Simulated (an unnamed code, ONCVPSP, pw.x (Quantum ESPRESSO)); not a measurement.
**From atom to crystal: ONCV potential for Sc**

Sc, optimised norm-conserving Vanderbilt (ONCV), made with ONCVPSP 4.0.1 (PBE, scalar-relativistic). Core [Ne], reference 3s2 3p6 3d1 4s2. Waves: 3s+4s: rc 1.65 bohr, ncon 5, nbas 8, qcut 8.3 1/bohr, 2 projectors; 3p: rc 1.70 bohr, ncon 5, nbas 8, qcut 10.2 1/bohr, 2 projectors, debl 2.5 Ha; 3d: rc 1.55 bohr, ncon 3, nbas 8, qcut 10.6 1/bohr, 2 projectors, debl 2.5 Ha. Local part: polynomial inside 1.45 bohr (lpopt 5, dvloc0 4 Ha). Core correction: none.

Atomic tests: cutoffs needed: 36 Ha and 43 Ha (the cutoffs (Ha) at which the residual kinetic energy of the hardest occupied pseudo-wave falls to 1 and 0.1 mHa per electron); ghost test: no bound ghost flagged; GHOST(+) flags only above 600 eV; configuration tests: 1 of 4 tests not solved or not reliable.

Crystal test: fcc Sc in pw.x 7.5, no spin, 12³ k-points, Fermi–Dirac smearing 0.01 Ry, cutoffs 100/400 Ry. The reference is all-electron LAPW (unnamed code) with the same functional, mesh and smearing; V0 and B0 come from Birch–Murnaghan fits to the pressures at five volumes. Errors are pseudo minus all-electron; Δ is the rms difference of the E(V) curves that follow from these fits, minima aligned, over ±6 % about the mean V0. Mesh and smearing are coarse, so the numbers serve the comparison and aren't converged zero-temperature values; the lattice is a test structure that the element need not adopt.

All-electron: a0 = 4.633 Å (V0 = 24.86 Å³/atom), B0 = 50.8 GPa.

Task: How far does the potential miss the all-electron equation of state?

Result: mean pressure error (GPa): +0.03; a0 (Å): 4.634; a0 error (%): +0.02; B0 error (%): +0.1; Δ (meV/atom): 0.1. Atomic configuration tests: 1 of 4 tests not solved or not reliable.

```tsv
V (Å³/atom)	P all-electron (GPa)	P pseudo (GPa)
23.612	2.83	2.87
24.234	1.35	1.38
24.855	0.01	0.04
25.476	-1.19	-1.17
26.098	-2.28	-2.26
```

Task: At the middle volume, how do free energy and pressure move when the wave cutoff is lowered (ecutrho kept at four times it)?

Result:

| cutoff (Ry) | shift of F (meV/atom) | shift of P (GPa) |
| --- | --- | --- |
| 45 | +878.0 | -16.18 |
| 60 | +164.9 | -5.25 |
| 80 | +8.1 | -0.50 |

Input at the middle volume:

```
&control
  calculation='scf', prefix='x', pseudo_dir='./', outdir='./tmp', tstress=.true., disk_io='none'
/
&system
  ibrav=0, nat=1, ntyp=1, ecutwfc=100, ecutrho=400, nbnd=13,
  occupations='smearing', smearing='fd', degauss=0.01
/
&electrons
  conv_thr=1e-09, mixing_beta=0.4, electron_maxstep=70
/
ATOMIC_SPECIES
Sc 1.0 Sc.UPF
CELL_PARAMETERS angstrom
  0.00000000 2.31629884 2.31629884
  2.31629884 0.00000000 2.31629884
  2.31629884 2.31629884 0.00000000
ATOMIC_POSITIONS crystal
Sc 0.0000 0.0000 0.0000
K_POINTS automatic
12 12 12 0 0 0
```

```bash
pw.x < Sc.scf.in > Sc.scf.out
```

Lines of the output:

```
Message from routine setup:
     using ibrav=0 with symmetry is DISCOURAGED, use correct ibrav instead
     lattice parameter (alat)  =       6.1903  a.u.
     unit-cell volume          =     167.7299 (a.u.)^3
     number of electrons       =        11.00
     number of Kohn-Sham states=           13
     kinetic-energy cutoff     =     100.0000  Ry
     charge density cutoff     =     400.0000  Ry
     scf convergence threshold =      1.0E-09
     Exchange-correlation= PBE
     number of k points=    72  Fermi-Dirac smearing, width (Ry)=  0.0100
     iteration #  1     ecut=   100.00 Ry     beta= 0.40
     total energy              =     -93.43354702 Ry
     estimated scf accuracy    <       0.01096342 Ry
     iteration #  2     ecut=   100.00 Ry     beta= 0.40
     total energy              =     -93.43483534 Ry
     estimated scf accuracy    <       0.00069717 Ry
     iteration #  3     ecut=   100.00 Ry     beta= 0.40
     total energy              =     -93.43491516 Ry
     estimated scf accuracy    <       0.00011770 Ry
     iteration #  4     ecut=   100.00 Ry     beta= 0.40
     total energy              =     -93.43492094 Ry
     estimated scf accuracy    <       0.00000309 Ry
     iteration #  5     ecut=   100.00 Ry     beta= 0.40
     total energy              =     -93.43492132 Ry
     estimated scf accuracy    <       0.00000049 Ry
     iteration #  6     ecut=   100.00 Ry     beta= 0.40
     total energy              =     -93.43492137 Ry
     estimated scf accuracy    <          3.5E-09 Ry
     iteration #  7     ecut=   100.00 Ry     beta= 0.40
     the Fermi energy is     9.2096 ev
!    total energy              =     -93.43492137 Ry
     estimated scf accuracy    <          8.1E-10 Ry
     smearing contrib. (-TS)   =      -0.00848336 Ry
     The total energy is F=E-TS. E is the sum of the following terms:
     one-electron contribution =     -39.07632927 Ry
     hartree contribution      =      21.22940565 Ry
     xc contribution           =     -12.20885980 Ry
     ewald contribution        =     -63.37065460 Ry
     convergence has been achieved in   7 iterations
          total   stress  (Ry/bohr**3)                   (kbar)     P=        0.41
     Message from routine punch:
     Nothing written, as per user request (disk_io='none')
```

The 8 pw.x runs together took about 3.7 min on one core of a shared server CPU.
